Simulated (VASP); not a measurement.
Here is a VASP 6.6.1 calculation.

Contents of INCAR:

```
PREC = Accurate
ENCUT = 520
EDIFF = 1E-7
ISMEAR = 0
SIGMA = 0.02
LREAL = F
LASPH = T
NELM = 60
ALGO = Normal
ISIF = 2
LWAVE = F
LCHARG = T
GGA = CA
LVHAR = T
KPAR = 2
```

Contents of KPOINTS:

```
Automatic mesh
0
Gamma
  8 8 8
```

Contents of POSCAR:

```
SrHfO3                                  
1.0
    4.0604363876     -0.0000000000      0.0000000000
    0.0000000000      4.0604363876     -0.0000000000
   -0.0000000000     -0.0000000000      4.0604363876
  Sr              Hf              O             
     1     1     3
Direct
     0.0000000000000000    0.0000000000000000    0.0000000000000000
     0.5000000000000000    0.5000000000000000    0.5000000000000000
     0.5000000000000000    0.5000000000000000    0.0000000000000000
     0.0000000000000000    0.5000000000000000    0.5000000000000000
     0.5000000000000000    0.0000000000000000    0.5000000000000000
```

Potentials or basis: VASP PAW LDA potentials, release 64 (Sr_sv, Hf_pv, O).

Command:

```sh
$ cat potpaw_LDA.64/Sr_sv/POTCAR potpaw_LDA.64/Hf_pv/POTCAR potpaw_LDA.64/O/POTCAR > POTCAR
$ mpirun -np 2 vasp_std > vasp.out
```

Predict the pressure.

0.2 GPa.

Estimate the band gap on the k mesh.

3.65 eV, indirect (least direct gap 3.89 eV).

Caveat: spin-orbit coupling is left out, which moves the levels of the heavy elements. A k mesh can miss the band edges.

The VASP run behind this (5 atoms in its input) took 21 s on 2 MPI ranks of Intel Xeon Platinum 8488C (Sapphire Rapids). The host was shared with other jobs, which can slow a run.
